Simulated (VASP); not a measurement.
# Other small molecules: intrinsic reaction coordinate

PBE, intrinsic reaction coordinate, VASP 6.6.1. k mesh: 1 × 1 × 1. Cutoff, mesh and other numerical settings are chosen for each system.

| System | SMILES | Path | IRC_VNORM0 | IRC_DELTA0 | Barrier from the relaxed minimum (eV) |
|---|---|---|---|---|---|
| H₃ | [H].[H][H] | H + H2 exchange | 0.002 | default | 0.172 |
| C₂H₆ | CC | methyl rotation in C2H6 | 0.002 | 0.0005 | 0.112 |
| C₄H₁₀ | CC(C)C | methyl rotation in isobutane | 0.01 | default | 0.138 |
| C₄H₁₀ | CCCC | methyl rotation in trans-butane | 0.01 | default | 0.118 |
| C₃H₈ | CCC | methyl rotation in C3H8 | 0.01 | default | 0.125 |
| SbH₃ | [SbH3] | SbH3 inversion | 0.005 | default | 1.950 |

## Input for C₄H₁₀

INCAR.step1:
```
ALGO = Normal
EDIFF = 1E-7
EDIFFG = -0.005
ENCUT = 400
IBRION = 2
ISIF = 2
ISMEAR = 0
ISYM = 0
LASPH = True
LCHARG = False
LREAL = False
LWAVE = False
NELM = 100
NSW = 100
POTIM = 0.5
PREC = Normal
SIGMA = 0.01
```

INCAR.step2:
```
ALGO = Normal
EDIFF = 1E-7
ENCUT = 400
IBRION = 5
ISMEAR = 0
ISYM = 0
LASPH = True
LCHARG = False
LREAL = False
LWAVE = False
NELM = 100
NFREE = 2
NSW = 1
POTIM = 0.015
PREC = Normal
SIGMA = 0.01
```

INCAR.step3:
```
ALGO = Normal
EDIFF = 1E-8
EDIFFG = -0.005
ENCUT = 400
IBRION = 44
ISMEAR = 0
ISYM = 0
LASPH = True
LCHARG = False
LREAL = False
LWAVE = False
NELM = 100
NSW = 600
PREC = Normal
SIGMA = 0.01
```

INCAR.step4:
```
ALGO = Normal
EDIFF = 1E-6
ENCUT = 400
IBRION = 40
IRC_DIRECTION = -1
IRC_STOP = 8
IRC_VNORM0 = 0.01
ISIF = 2
ISMEAR = 0
ISYM = 0
LASPH = True
LCHARG = False
LREAL = False
LWAVE = False
NELM = 100
NSW = 900
PREC = Normal
SIGMA = 0.01
```

INCAR.step5, as INCAR.step4 but for:
```
- IRC_DIRECTION = -1
+ IRC_DIRECTION = 1
```

KPOINTS:
```
k-points
0
Gamma
  1 1 1
```

POSCAR.step1:
```
H5C2
1.0
   11.0000000000      0.0000000000      0.0000000000
    0.0000000000     10.5000000000      0.0000000000
    0.0000000000      0.0000000000     10.0000000000
C H
4 10
Direct
    0.4999557003      0.4817030467      0.5235540395
    0.4999557003      0.6198259039      0.4762357395
    0.6141364275      0.4126416182      0.4762357395
    0.3857749730      0.4126416182      0.4762357395
    0.4999557003      0.4817030467      0.6333860395
    0.4999557003      0.6239884753      0.3667744395
    0.4194573366      0.6707216182      0.5119888395
    0.5804540639      0.6707216182      0.5119888395
    0.6175774275      0.4105603801      0.3667744395
    0.6964590639      0.4602270467      0.5119888395
    0.6159607003      0.3141603801      0.5119888395
    0.3823339730      0.4105603801      0.3667744395
    0.3839507003      0.3141603801      0.5119888395
    0.3034523366      0.4602270467      0.5119888395
```

POSCAR.step2:
```
H5C2
1.0
   11.0000000000      0.0000000000      0.0000000000
    0.0000000000     10.5000000000      0.0000000000
    0.0000000000      0.0000000000     10.0000000000
C H
4 10
Direct
    0.5000442997      0.4816864248      0.5235005465
    0.5000442997      0.6198092819      0.4761822465
    0.6142250270      0.4126249962      0.4761822465
    0.3858635725      0.4126249962      0.4761822465
    0.5000442997      0.4816864248      0.6333325465
    0.4191835960      0.6391419560      0.4155415944
    0.4996052735      0.6858894858      0.5608022946
    0.5801036371      0.6405831113      0.4149966528
    0.6176660270      0.4105437581      0.3667209465
    0.6965476634      0.4602104248      0.5119353465
    0.6160492997      0.3141437581      0.5119353465
    0.3824225725      0.4105437581      0.3667209465
    0.3840392997      0.3141437581      0.5119353465
    0.3035409361      0.4602104248      0.5119353465
```

POSCAR.step3:
```
H5C2
1.0
   11.0000000000      0.0000000000      0.0000000000
    0.0000000000     10.5000000000      0.0000000000
    0.0000000000      0.0000000000     10.0000000000
C H
4 10
Direct
    0.5000442997      0.4816864248      0.5235005465
    0.5000442997      0.6198092819      0.4761822465
    0.6142250270      0.4126249962      0.4761822465
    0.3858635725      0.4126249962      0.4761822465
    0.5000442997      0.4816864248      0.6333325465
    0.4191835960      0.6391419560      0.4155415944
    0.4996052735      0.6858894858      0.5608022946
    0.5801036371      0.6405831113      0.4149966528
    0.6176660270      0.4105437581      0.3667209465
    0.6965476634      0.4602104248      0.5119353465
    0.6160492997      0.3141437581      0.5119353465
    0.3824225725      0.4105437581      0.3667209465
    0.3840392997      0.3141437581      0.5119353465
    0.3035409361      0.4602104248      0.5119353465

   -0.0105519081     -0.0005259300     -0.0007830513
   -0.0020482050      0.0006167990      0.0027628854
    0.0050208780      0.0081954497      0.0242000828
    0.0048733255     -0.0084668880     -0.0261305379
   -0.0448025833     -0.0015017907     -0.0007786316
   -0.2846271676      0.1643628775      0.4735038287
    0.5719674426      0.0008381384      0.0054837047
   -0.2860966834     -0.1618767027     -0.4658173632
    0.0014927134     -0.0184390452      0.0246176685
   -0.0015794522      0.0324049931      0.0075341685
    0.0239045953      0.0181122620      0.0513755653
    0.0000373178      0.0204895090     -0.0265460929
    0.0243392976     -0.0191712817     -0.0555511286
   -0.0014574128     -0.0336647222     -0.0073778370
```

POSCAR.step4:
```
H5C2                                    
   1.00000000000000     
    11.0000000000000000    0.0000000000000000    0.0000000000000000
     0.0000000000000000   10.5000000000000000    0.0000000000000000
     0.0000000000000000    0.0000000000000000   10.0000000000000000
  C               H             
     4    10
Direct
     0.4999663065962602    0.4814809573752755    0.5227274895183661
     0.4998242540804250    0.6221368277272148    0.4760842384649802
     0.6146894692752535    0.4114660069615529    0.4762857364610361
     0.3853480615891812    0.4112383554169454    0.4763613828672281
     0.4999982717103318    0.4803599556255985    0.6331261735731230
     0.4193233938950622    0.6441170084745117    0.4149354516753723
     0.4997698137375294    0.6888545986868251    0.5608563289135098
     0.5802709053584379    0.6442957498819143    0.4149224102077385
     0.6191667900212301    0.4087017058101844    0.3661616878401879
     0.6975482755572427    0.4591824114175327    0.5123595319181544
     0.6163990879373917    0.3124825651908273    0.5126320457214677
     0.3808290083586092    0.4084379101193696    0.3662410051290388
     0.3838183269079089    0.3122714492696306    0.5127445230721794
     0.3024278373425106    0.4588170532857141    0.5124656292909414
 
 -0.10551908E-01 -0.52593000E-03 -0.78305130E-03
 -0.20482050E-02  0.61679900E-03  0.27628854E-02
  0.50208780E-02  0.81954497E-02  0.24200083E-01
  0.48733255E-02 -0.84668880E-02 -0.26130538E-01
 -0.44802583E-01 -0.15017907E-02 -0.77863160E-03
 -0.28462717E+00  0.16436288E+00  0.47350383E+00
  0.57196744E+00  0.83813840E-03  0.54837047E-02
 -0.28609668E+00 -0.16187670E+00 -0.46581736E+00
  0.14927134E-02 -0.18439045E-01  0.24617669E-01
 -0.15794522E-02  0.32404993E-01  0.75341685E-02
  0.23904595E-01  0.18112262E-01  0.51375565E-01
  0.37317800E-04  0.20489509E-01 -0.26546093E-01
  0.24339298E-01 -0.19171282E-01 -0.55551129E-01
 -0.14574128E-02 -0.33664722E-01 -0.73778370E-02
```

Commands (each step's output is kept before the next begins):
```
cat potpaw_PBE.64/C/POTCAR potpaw_PBE.64/H/POTCAR > POTCAR
cp INCAR.step1 INCAR
cp POSCAR.step1 POSCAR
mpirun -np 4 vasp_gam > vasp.out
cp INCAR.step2 INCAR
cp POSCAR.step2 POSCAR
mpirun -np 4 vasp_gam > vasp.out
# the block under the positions in POSCAR is the starting axis: the most unstable mode of the Hessian, divided by the root of the mass
cp INCAR.step3 INCAR
cp POSCAR.step3 POSCAR
mpirun -np 4 vasp_gam > vasp.out
# POSCAR is the CONTCAR of the converged dimer run, with its unstable direction
cp INCAR.step4 INCAR
cp POSCAR.step4 POSCAR
mpirun -np 4 vasp_gam > vasp.out
# POSCAR is the CONTCAR of the converged dimer run, with its unstable direction
cp INCAR.step5 INCAR
mpirun -np 4 vasp_gam > vasp.out
```

Time and hardware: 6 timed runs behind this (inputs of 3 to 14 atoms) needed 16 to 47 min of wall time each (median 33 min), on 2 to 4 MPI ranks of various AMD EPYC and Intel Xeon processors. The hosts were shared, so the times are rough.
